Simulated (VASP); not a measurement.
NaHg:

```
Na Hg
1.0
     3.94287    0.00000    0.00000
     0.00000    3.94287    0.00000
     0.00000    0.00000    3.61264
Na Hg
1 1
Cartesian
  0.0000 0.0000 0.0000
  1.9714 1.9714 0.0000
```

The cell was built by a generator and needn't be a form met in nature.

| Quantity | Value |
| --- | --- |
| Program | VASP 6.6.1 |
| Task | relaxation of cell and atoms |
| Functional | PBE |
| Potentials or basis | VASP PAW PBE potentials, release 64 (Na_pv, Hg) |
| Cutoff | 600 eV |
| k mesh | 7 × 7 × 7 |
| Occupations | fermi-dirac, width 0.05 eV |
| Spin | no spin polarisation |

At the start: pressure 4.5 GPa; volume 28.08 Å³/atom.

Problem. How do energy, volume and symmetry change on relaxing?

Solution. Over 9 steps the energy falls by 173.5 meV/atom and the volume is 30.75 Å³/atom (+9.5 %); space group P4/mmm (No. 123, to 0.05 Å).

The path:
```tsv
step	energy change (eV)	largest force (eV/Å)	pressure (GPa)	volume (Å³)
1	0.0000	0.0000	4.52	56.16
2	-0.2464	0.0000	0.92	62.70
3	-0.2975	0.0000	-0.18	66.46
4	-0.2827	0.0000	-1.38	74.14
5	-0.3069	0.0000	-0.80	69.54
6	-0.3071	0.0000	-0.76	69.07
7	-0.3213	0.0000	-0.63	67.52
8	-0.3456	0.0000	-0.21	62.86
9	-0.3471	0.0000	-0.08	61.50
```

Final structure:
```xyz
2
Lattice="4.4524 0.0000 0.0000 0.0000 4.4524 0.0000 0.0000 0.0000 3.1025" Properties=species:S:1:pos:R:3 pbc="T T T"
Na    0.0000    4.4524    0.0000
Hg    2.2262    2.2262    3.1025
```

Timing: the PBE cell relaxation behind this (2 atoms in its input) took 2.2 min (wall time) on one MPI rank of Intel Xeon Platinum 8375C (Ice Lake). Launch command: `mpirun -np 1 vasp_std > vasp.out`. The host was shared, so the time is rough.
